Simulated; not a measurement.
The computed numbers are results of HSE06, scalar-relativistic (no spin polarisation) in a plane-wave PAW code at 420 eV, Γ-centred 6×6×6 mesh, 0.05 eV Gaussian smearing. The datasets are the program's generated set soft_2.

The calculation on XP, where X is one element, gave:

```json
{
  "Space group": "Fm-3m (No. 225)",
  "Conventional cell": "a = 5.842 Å, b = 5.842 Å, c = 5.842 Å, α = 90.00°, β = 90.00°, γ = 90.00°",
  "Volume": "24.92 Å³/atom",
  "Band gap": "zero (metallic)",
  "Density of states at the Fermi level": "about 0.5 states/(eV·atom)",
  "f electrons (orthogonalised atomic orbitals)": "X 0.46",
  "Bulk modulus (Birch–Murnaghan)": "122 GPa",
  "Pressure derivative B0′": "4.3"
}
```

Sites: X on 4b, P on 4a.

**Question.** Which element is X?
A. Th
B. Ac
C. Pa
D. Ra

**Answer.** A. X is Th, so the compound is ThP.

The start was a prototype's sites filled with these elements; the Crystallography Open Database holds the compound in this structure.

For elements this heavy, spin–orbit coupling would shift levels and gaps; it isn't included here. The cell is a metal with an odd number of electrons, and spin polarisation wasn't tried. Pressures of hybrids are less tightly converged. For a metal under a hybrid functional this mesh is coarse.

Run times: 5 of the runs behind this (HSE06 single point; inputs of 2 atoms) took 14 s to 1.8 min of wall time each (median 15 s), on 4 threads of Arm Neoverse V2. Launch command: `dft run input.yaml --threads 4 --pin off --max-ram 8192MiB --backend cpu --events-out ev --progress --plain --runs-dir out`. The hosts were shared with other jobs. The program was a development build.
